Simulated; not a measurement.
**GeS: stable or not**

It was reached by relaxing an invented guess, and it needn't be the stable form of this composition.

Theory: DFT PBE+D3(BJ), scalar-relativistic, plane waves, PAW. Plane waves to 420 eV, a 12×12×4 mesh through Γ for the 4-atom cell and 0.02 eV Gaussian smearing; no spin polarisation.

```
Ge S
1.0
     3.47624    0.00000    0.00000
    -1.73812    3.01051    0.00000
     0.00000    0.00000   10.33318
Ge S
2 2
Cartesian
  0.0000 0.0000 7.1382
  0.0000 0.0000 3.1949
  0.0000 2.0070 8.4996
  0.0000 2.0070 1.8336
```

Formation energies are uncorrected and refer to the elements' standard structures at the same level.

Q: These tests were run: energy against the elements; phonons on a 2×2×1 q mesh. What do they show?

A:

```csv
test,result
energy against the elements,−0.213 eV/atom
phonons on a 2×2×1 q mesh,imaginary modes down to 22i cm⁻¹
```

It fails one test: phonons on a 2×2×1 q mesh. So it isn't even a local minimum.

The run for the phonons used a 12×12×4 k mesh.

Timing: 4 of the runs behind this took 1.5 s to 8.5 min of wall time each, on one thread of Intel Xeon 6975P-C (Granite Rapids). The hosts were shared with other jobs. The program was a development build.
